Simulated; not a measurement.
# Al(111) / 1 layer Ti(0001) / Al(111): resistance against film thickness, part 2 of 3

How does the resistance across the layers grow with the film in Al(111) / 1 layer Ti(0001) / Al(111)?

unnamed code; plane-wave DFT, PBE, PAW files; ballistic transport by layer matching (Landauer), zero bias; PAW set soft_1.

So far, step of the lead's potential (meV): step 2 (with 1 layer) 8.5.

### Step 4. With 3 layers, k-mesh 15×15×1, film layers 3

The stack now holds 3 film layers; the k-mesh follows the cell, and the energies span -0.27 to 0.27 eV.

System of this step: Al(111) / 3 layers Ti(0001) / Al(111). The cell holds 11 atoms: 8 Al and 3 Ti. Its edges and angles: a = 2.862 Å, b = 2.862 Å, c = 26.163 Å, α = 90.0°, β = 90.0°, γ = 120.0°. It derives from Al and Ti. Regions: lead, 8 atoms (8 Al); films, 3 atoms (3 Ti). The structure is stacked along c, and the current runs across the ab planes.

Input file input.yaml:

```yaml
crystal:
  lattice:
    - [2.862347037, 0.0, 0.0]
    - [-1.4311735185, 2.4788652485, 0.0]
    - [0.0, 0.0, 26.1628587651]
  atoms:
    - { symbol: Al, position: [0.0, 0.0, 0.044664396] }
    - { symbol: Al, position: [0.3333333333, 0.6666666667, 0.133993188] }
    - { symbol: Al, position: [0.6666666667, 0.3333333333, 0.22332198] }
    - { symbol: Al, position: [0.0, 0.0, 0.3126507721] }
    - { symbol: Ti, position: [0.3333333333, 0.6666666667, 0.4048767787] }
    - { symbol: Ti, position: [0.6666666667, 0.3333333333, 0.5] }
    - { symbol: Ti, position: [0.3333333333, 0.6666666667, 0.5951232213] }
    - { symbol: Al, position: [0.6666666667, 0.3333333333, 0.6873492279] }
    - { symbol: Al, position: [0.0, 0.0, 0.77667802] }
    - { symbol: Al, position: [0.3333333333, 0.6666666667, 0.866006812] }
    - { symbol: Al, position: [0.6666666667, 0.3333333333, 0.955335604] }
kpoints:
  mp_grid: { grid: [15, 15, 1] }
hamiltonian:
  xc: pbe
  pseudopotentials: { kind: paw, paw: { folder: soft_1 } }
scf:
  occupations: { method: fermi_dirac, width: 0.1 }
output:
  transmission:
    leads: [[0, 1]]
    kmesh: [30, 30]
    e_range: [-0.27, 0.27]
    de: 0.036
  write_potential: true
  write_density: true
  volumetric_format: npy
```

The run is started by

```
> dft run input.yaml --threads 4 --pin off --max-ram 15360MiB --backend cpu --events-out ev --progress --plain --runs-dir out
```

Numbers of over 12 decimals in the logs are rounded to 6 here.

Output:

```text
[...]
Crystal: 11 atoms, lattice volume = 185.635 Å³
Basis set: ecut = 420 eV, 3639 PW (Γ)
Bands: 41, of which v1, the nominal top of the filled ones, is band 30 counted from 1 (29 counted from 0)
Symmetry: 6 space group operations
[...]
k-points: 27 of 225 (time reversal used)
[...]
--- Transmission ---
  basis      : 61 plane waves across, 33 finite elements along
  points     : 91, standing for a mesh of 30 x 30
[...]
filled         : 7.0 meV under the level at which it is neutral
    channels       : 1.354444e0 a spin
[...]
slowest decay  : 0.0212 /Å at (0.3333, 0.3000)
  junction   : crystal 0 to crystal 0, 0.70 to 24.52 Å
    transmission   : 3.408594e-1 a spin
[...]
resistance     : 2.1240e-3 Ω µm² beyond half of each lead's own
[key lines of the parts left out:]
SCF converged after 10 iterations
Free energy (F): -11799.461485 eV
Fermi energy:    9.277026 eV
```

Run time: 38 s. Hardware: 4 threads of Arm Neoverse V1, shared host; peak memory 0.53 GiB; 2.4 min of CPU time.

This step gave:

```yaml
free_energy: -11799.4615 eV
energy_at_zero_smearing: -11799.3388 eV
fermi_energy: 9.277 eV
step_of_the_lead_s_potential: 4.9 meV
ballistic_conductance_of_the_lead: 1.47e15 S/m²
estimated_errors_of_the_lead_s_conductance: 0, 3.6, 0.1 % (band edges, k-mesh, distance from neutral)
lead_conductance_per_cell: 1.347 G₀
conductance_of_the_junction: 3.57e14 S/m²
junction_conductance_per_cell: 0.3266 G₀
estimated_errors_of_the_junction_s_conductance: 0.4, 0, 12.2, 5.2, 1.1 % (energy step, band edges, k-mesh, leads' steps, distance from neutral)
area_resistance_that_the_stack_adds_contact_term_taken_off_spin_by_spin: 2.124 fΩ m²
```

Per spin. Transmission, zone mean against energy, zero at the Fermi level:

| energy (eV) | transmission, zone mean |
| --- | --- |
| -0.270 | 0.396 |
| -0.234 | 0.359 |
| -0.198 | 0.343 |
| -0.162 | 0.321 |
| -0.126 | 0.310 |
| -0.090 | 0.291 |
| -0.054 | 0.295 |
| -0.018 | 0.314 |
| 0.018 | 0.341 |
| 0.054 | 0.352 |
| 0.090 | 0.368 |
| 0.126 | 0.424 |
| 0.162 | 0.448 |
| 0.198 | 0.499 |
| 0.234 | 0.447 |
| 0.270 | 0.416 |

The conductance of the junction is 3.6e14 S/m², 36 % under the 5.6e14 S/m² of the last finished run.

### Step 5. With 4 layers, k-mesh 15×15×1, film layers 4

The stack now holds 4 film layers; the k-mesh follows the cell, and the energies span -0.27 to 0.27 eV.

System of this step: Al(111) / 4 layers Ti(0001) / Al(111). The cell holds 14 atoms: 10 Al and 4 Ti. Its edges and angles: a = 2.862 Å, b = 2.862 Å, c = 33.326 Å, α = 90.0°, β = 90.0°, γ = 120.0°. It derives from Al and Ti. Regions: lead, 10 atoms (10 Al); films, 4 atoms (4 Ti). The structure is stacked along c, and the current runs across the ab planes.

input.yaml, the sections that differ from step 4:

```yaml
crystal:
  lattice:
    - [2.862347037, 0.0, 0.0]
    - [-1.4311735185, 2.4788652485, 0.0]
    - [0.0, 0.0, 33.3257473074]
  atoms:
    - { symbol: Al, position: [0.0, 0.0, 0.0350644285] }
    - { symbol: Al, position: [0.3333333333, 0.6666666667, 0.1051932856] }
    - { symbol: Al, position: [0.6666666667, 0.3333333333, 0.1753221426] }
    - { symbol: Al, position: [0.0, 0.0, 0.2454509997] }
    - { symbol: Ti, position: [0.3333333333, 0.6666666667, 0.3178543569] }
    - { symbol: Ti, position: [0.6666666667, 0.3333333333, 0.3925322143] }
    - { symbol: Ti, position: [0.3333333333, 0.6666666667, 0.4672100716] }
    - { symbol: Ti, position: [0.6666666667, 0.3333333333, 0.541887929] }
    - { symbol: Al, position: [0.0, 0.0, 0.6142912862] }
    - { symbol: Al, position: [0.3333333333, 0.6666666667, 0.6844201433] }
    - { symbol: Al, position: [0.6666666667, 0.3333333333, 0.7545490003] }
    - { symbol: Al, position: [0.0, 0.0, 0.8246778574] }
    - { symbol: Al, position: [0.3333333333, 0.6666666667, 0.8948067144] }
    - { symbol: Al, position: [0.6666666667, 0.3333333333, 0.9649355715] }
# kpoints, hamiltonian, scf, output: as in step 4
```

Output:

```text
[...]
Crystal: 14 atoms, lattice volume = 236.459 Å³
Basis set: ecut = 420 eV, 4635 PW (Γ)
Bands: 53, of which v1, the nominal top of the filled ones, is band 39 counted from 1 (38 counted from 0)
Symmetry: 12 space group operations
[...]
k-points: 27 of 225
[...]
--- Transmission ---
  basis      : 61 plane waves across, 42 finite elements along
  points     : 91, standing for a mesh of 30 x 30
[...]
filled         : 20.7 meV over the level at which it is neutral
    channels       : 1.354444e0 a spin
[...]
slowest decay  : 0.0620 /Å at (0.3000, 0.3000)
  junction   : crystal 0 to crystal 0, -1.64 to 29.35 Å
    transmission   : 3.004823e-1 a spin
[...]
resistance     : 2.1937e-3 Ω µm² beyond half of each lead's own
[key lines of the parts left out:]
SCF converged after 10 iterations
Free energy (F): -15374.121544 eV
Fermi energy:    9.379989 eV
```

Elapsed: 49 s, on 4 threads; peak memory 0.77 GiB.

Numbers from this step:

```
free energy                                                                : -15374.1215 eV
energy at zero smearing                                                    : -15373.9616 eV
Fermi energy                                                               : 9.380 eV
step of the lead's potential                                               : 4 meV
ballistic conductance of the lead                                          : 1.48e15 S/m²
estimated errors of the lead's conductance                                 : 0, 3.8, 0.4 % (band edges, k-mesh, distance from neutral)
lead conductance per cell                                                  : 1.353 G₀
conductance of the junction                                                : 3.48e14 S/m²
junction conductance per cell                                              : 0.3190 G₀
estimated errors of the junction's conductance                             : 0.5, 0, 8.9, 5, 2.2 % (energy step, band edges, k-mesh, leads' steps, distance from neutral)
area resistance that the stack adds (contact term taken off, spin by spin) : 2.194 fΩ m²
```

Per spin. The transmission, zone mean by energy, zero at the Fermi level:

```
energy (eV)  transmission, zone mean
     -0.270                    0.340
     -0.234                    0.326
     -0.198                    0.338
     -0.162                    0.345
     -0.126                    0.357
     -0.090                    0.363
     -0.054                    0.329
     -0.018                    0.331
      0.018                    0.300
      0.054                    0.295
      0.090                    0.311
      0.126                    0.327
      0.162                    0.338
      0.198                    0.384
      0.234                    0.420
      0.270                    0.433
```

The conductance of the junction is 3.5e14 S/m², 2.3 % under the 3.6e14 S/m² of the last finished run, within the error estimates, leads' steps apart, of 12 and 8.9 %.

### Step 6. With 5 layers, k-mesh 15×15×1, film layers 5

The stack now holds 5 film layers; the k-mesh follows the cell, and the energies span -0.27 to 0.27 eV.

System of this step: Al(111) / 5 layers Ti(0001) / Al(111). The cell holds 13 atoms: 8 Al and 5 Ti. Its edges and angles: a = 2.862 Å, b = 2.862 Å, c = 31.140 Å, α = 90.0°, β = 90.0°, γ = 120.0°. It derives from Al and Ti. Regions: lead, 8 atoms (8 Al); films, 5 atoms (5 Ti). The structure is stacked along c, and the current runs across the ab planes.

input.yaml, the sections that differ from step 5:

```yaml
crystal:
  lattice:
    - [2.862347037, 0.0, 0.0]
    - [-1.4311735185, 2.4788652485, 0.0]
    - [0.0, 0.0, 31.140249573]
  atoms:
    - { symbol: Al, position: [0.0, 0.0, 0.0375253346] }
    - { symbol: Al, position: [0.3333333333, 0.6666666667, 0.1125760038] }
    - { symbol: Al, position: [0.6666666667, 0.3333333333, 0.187626673] }
    - { symbol: Al, position: [0.0, 0.0, 0.2626773422] }
    - { symbol: Ti, position: [0.3333333333, 0.6666666667, 0.3401621414] }
    - { symbol: Ti, position: [0.6666666667, 0.3333333333, 0.4200810707] }
    - { symbol: Ti, position: [0.3333333333, 0.6666666667, 0.5] }
    - { symbol: Ti, position: [0.6666666667, 0.3333333333, 0.5799189293] }
    - { symbol: Ti, position: [0.3333333333, 0.6666666667, 0.6598378586] }
    - { symbol: Al, position: [0.6666666667, 0.3333333333, 0.7373226578] }
    - { symbol: Al, position: [0.0, 0.0, 0.812373327] }
    - { symbol: Al, position: [0.3333333333, 0.6666666667, 0.8874239962] }
    - { symbol: Al, position: [0.6666666667, 0.3333333333, 0.9624746654] }
# kpoints, hamiltonian, scf, output: as in step 5
```

Output:

```text
[...]
Crystal: 13 atoms, lattice volume = 220.952 Å³
Basis set: ecut = 420 eV, 4341 PW (Γ)
Bands: 55, of which v1, the nominal top of the filled ones, is band 42 counted from 1 (41 counted from 0)
Symmetry: 6 space group operations
[...]
k-points: 27 of 225 (time reversal used)
[...]
--- Transmission ---
  basis      : 61 plane waves across, 39 finite elements along
  points     : 91, standing for a mesh of 30 x 30
[...]
filled         : 0.7 meV under the level at which it is neutral
    channels       : 1.354444e0 a spin
[...]
slowest decay  : 0.0157 /Å at (0.3333, 0.3000)
  junction   : crystal 0 to crystal 0, 0.70 to 29.50 Å
    transmission   : 2.859305e-1 a spin
[...]
resistance     : 2.7786e-3 Ω µm² beyond half of each lead's own
[key lines of the parts left out:]
SCF converged after 10 iterations
Free energy (F): -16798.744333 eV
Fermi energy:    9.877175 eV
```

Wall time 53 s (4 threads); peak memory 0.72 GiB.

Numbers from this step:

```yaml
free_energy: -16798.7443 eV
energy_at_zero_smearing: -16798.5690 eV
fermi_energy: 9.877 eV
step_of_the_lead_s_potential: 8.6 meV
ballistic_conductance_of_the_lead: 1.47e15 S/m²
estimated_errors_of_the_lead_s_conductance: 0, 3.7, 0 % (band edges, k-mesh, distance from neutral)
lead_conductance_per_cell: 1.348 G₀
conductance_of_the_junction: 2.89e14 S/m²
junction_conductance_per_cell: 0.2648 G₀
estimated_errors_of_the_junction_s_conductance: 0.8, 0, 10, 16.2, 0.3 % (energy step, band edges, k-mesh, leads' steps, distance from neutral)
area_resistance_that_the_stack_adds_contact_term_taken_off_spin_by_spin: 2.779 fΩ m²
```

Per spin. The transmission, zone mean by energy, zero at the Fermi level:

```csv
energy (eV),"transmission, zone mean"
-0.270,0.242
-0.234,0.216
-0.198,0.177
-0.162,0.173
-0.126,0.179
-0.090,0.190
-0.054,0.211
-0.018,0.224
0.018,0.286
0.054,0.374
0.090,0.321
0.126,0.297
0.162,0.293
0.198,0.316
0.234,0.303
0.270,0.349
```

The conductance of the junction is 2.9e14 S/m², 17 % under the 3.5e14 S/m² of the last finished run, no more than the error estimates, leads' steps apart, of 8.9 and 10 % together.

### Step 7. With 6 layers, k-mesh 15×15×1, film layers 6

The stack now holds 6 film layers; the k-mesh follows the cell, and the energies span -0.27 to 0.27 eV.

System of this step: Al(111) / 6 layers Ti(0001) / Al(111). The cell holds 16 atoms: 10 Al and 6 Ti. Its edges and angles: a = 2.862 Å, b = 2.862 Å, c = 38.303 Å, α = 90.0°, β = 90.0°, γ = 120.0°. It derives from Al and Ti. Regions: lead, 10 atoms (10 Al); films, 6 atoms (6 Ti). The structure is stacked along c, and the current runs across the ab planes.

input.yaml, the sections that differ from step 6:

```yaml
crystal:
  lattice:
    - [2.862347037, 0.0, 0.0]
    - [-1.4311735185, 2.4788652485, 0.0]
    - [0.0, 0.0, 38.3031381153]
  atoms:
    - { symbol: Al, position: [0.0, 0.0, 0.0305078994] }
    - { symbol: Al, position: [0.3333333333, 0.6666666667, 0.0915236982] }
    - { symbol: Al, position: [0.6666666667, 0.3333333333, 0.152539497] }
    - { symbol: Al, position: [0.0, 0.0, 0.2135552958] }
    - { symbol: Ti, position: [0.3333333333, 0.6666666667, 0.2765500296] }
    - { symbol: Ti, position: [0.6666666667, 0.3333333333, 0.3415236982] }
    - { symbol: Ti, position: [0.3333333333, 0.6666666667, 0.4064973669] }
    - { symbol: Ti, position: [0.6666666667, 0.3333333333, 0.4714710355] }
    - { symbol: Ti, position: [0.3333333333, 0.6666666667, 0.5364447042] }
    - { symbol: Ti, position: [0.6666666667, 0.3333333333, 0.6014183728] }
    - { symbol: Al, position: [0.0, 0.0, 0.6644131065] }
    - { symbol: Al, position: [0.3333333333, 0.6666666667, 0.7254289053] }
    - { symbol: Al, position: [0.6666666667, 0.3333333333, 0.7864447042] }
    - { symbol: Al, position: [0.0, 0.0, 0.847460503] }
    - { symbol: Al, position: [0.3333333333, 0.6666666667, 0.9084763018] }
    - { symbol: Al, position: [0.6666666667, 0.3333333333, 0.9694921006] }
# kpoints, hamiltonian, scf, output: as in step 6
```

Output:

```text
[...]
Crystal: 16 atoms, lattice volume = 271.775 Å³
Basis set: ecut = 420 eV, 5361 PW (Γ)
Bands: 67, of which v1, the nominal top of the filled ones, is band 51 counted from 1 (50 counted from 0)
Symmetry: 12 space group operations
[...]
k-points: 27 of 225
[...]
--- Transmission ---
  basis      : 61 plane waves across, 48 finite elements along
  points     : 91, standing for a mesh of 30 x 30
[...]
filled         : 24.3 meV over the level at which it is neutral
    channels       : 1.354444e0 a spin
[...]
slowest decay  : 0.0611 /Å at (0.3000, 0.3000)
  junction   : crystal 0 to crystal 0, -1.64 to 34.33 Å
    transmission   : 2.047903e-1 a spin
[...]
resistance     : 3.7997e-3 Ω µm² beyond half of each lead's own
[key lines of the parts left out:]
SCF converged after 10 iterations
Free energy (F): -20373.412014 eV
Fermi energy:    9.851299 eV
```

Wall time 61 s (4 threads); peak memory 0.96 GiB; 3.8 min of CPU time.

Numbers from this step:

```
free energy                                                                : -20373.4120 eV
energy at zero smearing                                                    : -20373.2003 eV
Fermi energy                                                               : 9.851 eV
step of the lead's potential                                               : 3.8 meV
ballistic conductance of the lead                                          : 1.48e15 S/m²
estimated errors of the lead's conductance                                 : 0, 3.8, 0.4 % (band edges, k-mesh, distance from neutral)
lead conductance per cell                                                  : 1.354 G₀
conductance of the junction                                                : 2.23e14 S/m²
junction conductance per cell                                              : 0.2046 G₀
estimated errors of the junction's conductance                             : 0.4, 0, 12.3, 7.6, 5.6 % (energy step, band edges, k-mesh, leads' steps, distance from neutral)
area resistance that the stack adds (contact term taken off, spin by spin) : 3.800 fΩ m²
```

Per spin. Table of transmission, zone mean by energy, zero at the Fermi level:

```csv
energy (eV),"transmission, zone mean"
-0.270,0.273
-0.234,0.265
-0.198,0.260
-0.162,0.283
-0.126,0.242
-0.090,0.184
-0.054,0.168
-0.018,0.177
0.018,0.205
0.054,0.257
0.090,0.273
0.126,0.338
0.162,0.352
0.198,0.317
0.234,0.344
0.270,0.347
```

The conductance of the junction is 2.2e14 S/m², 23 % under the 2.9e14 S/m² of the last finished run.

### Step 8. With 7 layers, k-mesh 15×15×1, film layers 7

The stack now holds 7 film layers; the k-mesh follows the cell, and the energies span -0.27 to 0.27 eV.

System of this step: Al(111) / 7 layers Ti(0001) / Al(111). The cell holds 15 atoms: 8 Al and 7 Ti. Cell: a = 2.862 Å, b = 2.862 Å, c = 36.118 Å, α = 90.0°, β = 90.0°, γ = 120.0°. It derives from Al and Ti. Regions: lead, 8 atoms (8 Al); films, 7 atoms (7 Ti). The structure is stacked along c, and the current runs across the ab planes.

input.yaml, the sections that differ from step 7:

```yaml
crystal:
  lattice:
    - [2.862347037, 0.0, 0.0]
    - [-1.4311735185, 2.4788652485, 0.0]
    - [0.0, 0.0, 36.1176403808]
  atoms:
    - { symbol: Al, position: [0.0, 0.0, 0.0323539487] }
    - { symbol: Al, position: [0.3333333333, 0.6666666667, 0.0970618461] }
    - { symbol: Al, position: [0.6666666667, 0.3333333333, 0.1617697436] }
    - { symbol: Al, position: [0.0, 0.0, 0.226477641] }
    - { symbol: Ti, position: [0.3333333333, 0.6666666667, 0.2932842198] }
    - { symbol: Ti, position: [0.6666666667, 0.3333333333, 0.3621894798] }
    - { symbol: Ti, position: [0.3333333333, 0.6666666667, 0.4310947399] }
    - { symbol: Ti, position: [0.6666666667, 0.3333333333, 0.5] }
    - { symbol: Ti, position: [0.3333333333, 0.6666666667, 0.5689052601] }
    - { symbol: Ti, position: [0.6666666667, 0.3333333333, 0.6378105202] }
    - { symbol: Ti, position: [0.3333333333, 0.6666666667, 0.7067157802] }
    - { symbol: Al, position: [0.6666666667, 0.3333333333, 0.773522359] }
    - { symbol: Al, position: [0.0, 0.0, 0.8382302564] }
    - { symbol: Al, position: [0.3333333333, 0.6666666667, 0.9029381539] }
    - { symbol: Al, position: [0.6666666667, 0.3333333333, 0.9676460513] }
# kpoints, hamiltonian, scf, output: as in step 7
```

Output:

```text
[...]
Crystal: 15 atoms, lattice volume = 256.268 Å³
Basis set: ecut = 420 eV, 5017 PW (Γ)
Bands: 69, of which v1, the nominal top of the filled ones, is band 54 counted from 1 (53 counted from 0)
Symmetry: 6 space group operations
[...]
k-points: 27 of 225 (time reversal used)
[...]
--- Transmission ---
  basis      : 61 plane waves across, 45 finite elements along
  points     : 91, standing for a mesh of 30 x 30
[...]
filled         : 2.2 meV over the level at which it is neutral
    channels       : 1.341111e0 a spin
[...]
slowest decay  : 0.0124 /Å at (0.3333, 0.3000)
  junction   : crystal 0 to crystal 0, 0.70 to 34.48 Å
    transmission   : 2.012910e-1 a spin
[...]
resistance     : 3.3317e-3 Ω µm² beyond half of each lead's own
[key lines of the parts left out:]
SCF converged after 9 iterations
Free energy (F): -21798.061019 eV
Fermi energy:    10.306088 eV
```

Wall time 71 s (4 threads); peak memory 0.88 GiB.

Numbers from this step:

```yaml
free_energy: -21798.0610 eV
energy_at_zero_smearing: -21797.8530 eV
fermi_energy: 10.31 eV
step_of_the_lead_s_potential: 7.2 meV
ballistic_conductance_of_the_lead: 1.47e15 S/m²
estimated_errors_of_the_lead_s_conductance: 0, 3.7, 0 % (band edges, k-mesh, distance from neutral)
lead_conductance_per_cell: 1.349 G₀
conductance_of_the_junction: 2.49e14 S/m²
junction_conductance_per_cell: 0.2283 G₀
estimated_errors_of_the_junction_s_conductance: 2.6, 0, 9.2, 16.9, 0.4 % (energy step, band edges, k-mesh, leads' steps, distance from neutral)
area_resistance_that_the_stack_adds_contact_term_taken_off_spin_by_spin: 3.332 fΩ m²
```

Per spin. The transmission, zone mean by energy, zero at the Fermi level:

| energy (eV) | transmission, zone mean |
| --- | --- |
| -0.270 | 0.200 |
| -0.234 | 0.158 |
| -0.198 | 0.162 |
| -0.162 | 0.155 |
| -0.126 | 0.180 |
| -0.090 | 0.188 |
| -0.054 | 0.229 |
| -0.018 | 0.281 |
| 0.018 | 0.201 |
| 0.054 | 0.179 |
| 0.090 | 0.219 |
| 0.126 | 0.278 |
| 0.162 | 0.270 |
| 0.198 | 0.346 |
| 0.234 | 0.306 |
| 0.270 | 0.321 |

The conductance of the junction is 2.5e14 S/m², 12 % over the 2.2e14 S/m² of the last finished run, within the error estimates, leads' steps apart, of 12 and 9.2 %. The estimate from the leads' steps, 17 %, is larger still.

(Part 2 of 3 ends here.)

[Logs are printed without paths, hosts, clocks, repeated set-up lines and the standing remarks that a program may print on its own settings, such as how far it seeks lower states.]

[Hosts, paths, dates, database ids (printed as entryN), source tags and the programs' standing remarks are cut or masked in the printed files.]
